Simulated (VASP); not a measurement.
# KCl: GW0, energies updated in G, by functional

KCl, Fm-3m (no. 225), 2 atoms in the cell.

| Functional | Quasiparticle gap on the mesh (eV) | Gap of the starting point on the mesh (eV) | Quasiparticle gap at the zone centre (eV) | Starting gap at the zone centre (eV) | Correction of the gap between the band edges on the mesh (eV) | Time (s) |
|---|---|---|---|---|---|---|
| LDA | 8.29 | 4.75 | 8.29 | 4.75 | 3.54 | 113 |
| PBE | 8.42 | 5.19 | 8.42 | 5.19 | 3.23 | 107 |
| PBEsol | 8.39 | 5.03 | 8.39 | 5.03 | 3.37 | 93 |
| r2SCAN | 8.67 | 5.84 | 8.67 | 5.84 | 2.84 | 110 |
| HSE06 | 8.80 | 6.52 | 8.80 | 6.52 | 2.27 | 188 |
| PBE0 | 8.96 | 7.26 | 8.96 | 7.26 | 1.70 | 172 |
| SCAN | 8.63 | 5.80 | 8.63 | 5.80 | 2.83 | 122 |
| HSE03 | 8.74 | 6.26 | 8.74 | 6.26 | 2.48 | 198 |

Limits: the gaps are those between levels on the mesh, so a band edge that lies off it isn't seen.

## Input of the first row

INCAR.step1:
```
SYSTEM = KCl
PREC = Accurate
ENCUT = 300
ISMEAR = 0
SIGMA = 0.05
LASPH = .TRUE.
LREAL = .FALSE.
GGA = CA
ALGO = Normal
EDIFF = 1E-8
NELM = 150
LWAVE = .TRUE.
LCHARG = .FALSE.
KPAR = 4
```

INCAR.step2, as INCAR.step1 but for:
```
- ALGO = Normal
- NELM = 150
+ ALGO = Exact
+ NELM = 1
+ ISTART = 1
+ NBANDS = 216
+ LOPTICS = .TRUE.
```

INCAR.step3:
```
SYSTEM = KCl
PREC = Accurate
ENCUT = 300
ISMEAR = 0
SIGMA = 0.05
LASPH = .TRUE.
LREAL = .FALSE.
GGA = CA
ALGO = EVGW0
NBANDS = 216
NBANDSGW = 16
ENCUTGW = 130
NOMEGA = 96
PRECFOCK = Fast
ISTART = 1
LWAVE = .FALSE.
LCHARG = .FALSE.
NELMGW = 4
OMEGAMAX = 20
KPAR = 4
```

KPOINTS:
```
k-points
0
Gamma
  4 4 4
```

POSCAR:
```
KCl
1.0
    0.0000000000      3.1464700000      3.1464700000
    3.1464700000      0.0000000000      3.1464700000
    3.1464700000      3.1464700000      0.0000000000
K Cl
1 1
Direct
    0.0000000000      0.0000000000      0.0000000000
    0.5000000000      0.5000000000      0.5000000000
```

Commands (each step's output is kept before the next begins):
```
cat potpaw_LDA.64/K_sv_GW/POTCAR potpaw_LDA.64/Cl_GW/POTCAR > POTCAR
cp INCAR.step1 INCAR
mpirun -np 4 vasp_std > vasp.out
cp INCAR.step2 INCAR
mpirun -np 4 vasp_std > vasp.out
cp INCAR.step3 INCAR
mpirun -np 4 vasp_std > vasp.out
```

Changes of row 7 against the first:
```
(all steps)
- GGA = CA
+ METAGGA = SCAN
+ LMIXTAU = True
- cat potpaw_LDA.64/K_sv_GW/POTCAR potpaw_LDA.64/Cl_GW/POTCAR > POTCAR
+ cat potpaw_PBE.64/K_sv_GW/POTCAR potpaw_PBE.64/Cl_GW/POTCAR > POTCAR
```

VASP 6.6.1 took 113 s on 4 cores (Intel Xeon 6975P-C (Granite Rapids)), a shared host.
